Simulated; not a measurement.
V2MoSe6: competing structures

All numbers below come from an electronic-structure code, DFT PBE, scalar-relativistic, plane waves, PAW. All cells share a 420 eV cutoff and Γ-centred k meshes spaced at most about 0.3 Å⁻¹ (about 0.25 or finer for metals, 2π included). Spin is collinear in cells that carry moments; the others ran without spin or lost their moments.

Energies over the elements count from the elements' standard structures at the same level, with no fitted energy shifts.

Temperature and zero-point effects are left out. The comparison covers the computed candidates alone. For metals, differences of a few meV/atom aren't resolved. No dispersion correction is applied, so the spacing and binding between layers, chains or molecules are poorly described (P-6m2, P-31m, P-3m1), and this can change margins and order among such cells. No Hubbard U is applied to the 3d shell of V. The reference form of Se is held partly by dispersion forces, which this level lacks. Another magnetic order may lie lower.

Invented guesses were relaxed alike, and ends that match in structure, energy and magnetic state were merged. ΔE counts from the first row. Coordination counts Se atoms around Mo and V (those within 1.25 times the shortest such distance or 1.15 times the sum of covalent radii, 1.27 where that leaves under three). The ends were matched against large subsets of the Crystallography Open Database and the Materials Project, so a missing match doesn't prove that a structure is unreported.

```csv
#,reached from,type and space group,atoms,Å³/atom,coordination,ΔE (meV/atom),gap on mesh (eV),moments,in databases
1,V/Mo ordered on a cell of MoSe2,P-6m2 (No. 187),9,27.8,"V 6, Mo 6",0,0.05,"parallel, 0.9 μB",no match
2,V and Mo ordered on cadmium iodide sites,P-31m (No. 162),9,23.3,"V 6, Mo 6",86,0.00,none,no match
3,V and Mo ordered on cadmium iodide sites,P-3m1 (No. 164),9,22.7,"V 6, Mo 6",89,0.00,"parallel, 0.6 μB",no match
```

The lowest: Space group P-6m2 (No. 187), hexagonal, a = 3.333 Å, c = 25.978 Å. Around V lie 6 Se at 2.50 Å; Mo is surrounded by 6 Se at 2.54 Å; Se on its first site has 3 Mo at 2.54 Å; Se on its second site has 3 V at 2.50 Å; around Se on its third site lie 3 V at 2.50 Å. Its energy over the elements is −0.703 eV/atom. A negative formation energy is needed for stability but isn't enough: competing phases decide. An observed structure of this formula, if there is one, may be missing.

```
V Mo Se
1.0
     3.33273    0.00000    0.00000
    -1.66636    2.88623    0.00000
     0.00000    0.00000   25.97841
V Mo Se
2 1 6
Direct
  0.33333 0.66667 0.71723
  0.33333 0.66667 0.28277
  0.66667 0.33333 0.00000
  0.33333 0.66667 0.06408
  0.66667 0.33333 0.77880
  0.66667 0.33333 0.34439
  0.33333 0.66667 0.93592
  0.66667 0.33333 0.65561
  0.66667 0.33333 0.22120
```

The second: Space group P-31m (No. 162), trigonal, a = 5.748 Å, c = 7.318 Å. Around V lie 6 Se at 2.49 Å, 3 V at 3.32 Å and 3 Mo at 3.32 Å; around Mo lie 6 Se at 2.55 Å and 6 V at 3.32 Å; around Se lie 2 V at 2.49 Å and 1 Mo at 2.55 Å. Counting Se atoms around Mo and V, the first and the second both have V 6, Mo 6. Cells relaxed within their symmetry can be saddle points. Some types were kept out of the candidates beforehand, so the set may lack a known form.
